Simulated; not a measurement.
# HfTiO4: the cost of one run

Code: an electronic-structure code. PAW datasets, plane waves, zero pressure. Note: simulated data, non-magnetic, for a generated structure that need not be the stable one.

### 1 The structure to begin with

This is the cell as the run starts from it, not yet at rest; its lengths are not the crystal's.

The symmetry is P4/mmm (No. 123, tetragonal); conventional cell a = 3.485 Å, c = 4.929 Å, 9.98 Å³ an atom. Hf has 8 O at 2.13 Å; O has 2 Hf at 2.13 Å and 2 Ti at 2.13 Å; Ti has 8 O at 2.13 Å.

The structure in full:

```cif
data_structure
_symmetry_space_group_name_H-M 'P4/mmm'
_symmetry_Int_Tables_number 123
_cell_length_a 3.4855
_cell_length_b 3.4855
_cell_length_c 4.9292
_cell_angle_alpha 90.000
_cell_angle_beta 90.000
_cell_angle_gamma 90.000
_cell_volume 59.88
loop_
_atom_site_label
_atom_site_type_symbol
_atom_site_symmetry_multiplicity
_atom_site_Wyckoff_symbol
_atom_site_fract_x
_atom_site_fract_y
_atom_site_fract_z
_atom_site_occupancy
Hf1 Hf 1 a 0.00000 0.00000 0.00000 1
O1 O 4 i 0.00000 0.50000 0.75000 1
Ti1 Ti 1 d 0.50000 0.50000 0.50000 1
```

### 2 Relaxation with PBE

input.yaml reads:

```yaml
crystal:
  lattice:
    - [3.48549103, 0.0, 0.0]
    - [0.0, 3.48549103, 0.0]
    - [0.0, 0.0, 4.92922869]
  atoms:
    - { symbol: Hf, position: [0.0, 0.0, 0.0] }
    - { symbol: O, position: [0.0, 0.5, 0.75] }
    - { symbol: O, position: [0.0, 0.5, 0.25] }
    - { symbol: Ti, position: [0.5, 0.5, 0.5] }
    - { symbol: O, position: [0.5, 0.0, 0.25] }
    - { symbol: O, position: [0.5, 0.0, 0.75] }
kpoints:
  mp_grid: { grid: [6, 6, 6] }
hamiltonian:
  xc: pbe
scf:
  occupations: { method: fermi_dirac, width: 0.02 }
relax:
  f_tol: 0.005
  cell: {}
output:
  write_density: true
  write_potential: true
  elf: true
  volumetric_format: npy
```

The run is started by

```bash
dft run input.yaml --threads 4 --pin off --max-ram 6451MiB --backend cpu --events-out ev --progress --plain --runs-dir out
```

**Question.** How long does this run take on 4 threads of Arm Neoverse V2, shared host, and how much memory does it need?

About 12 s, with a peak of 0.46 GiB.
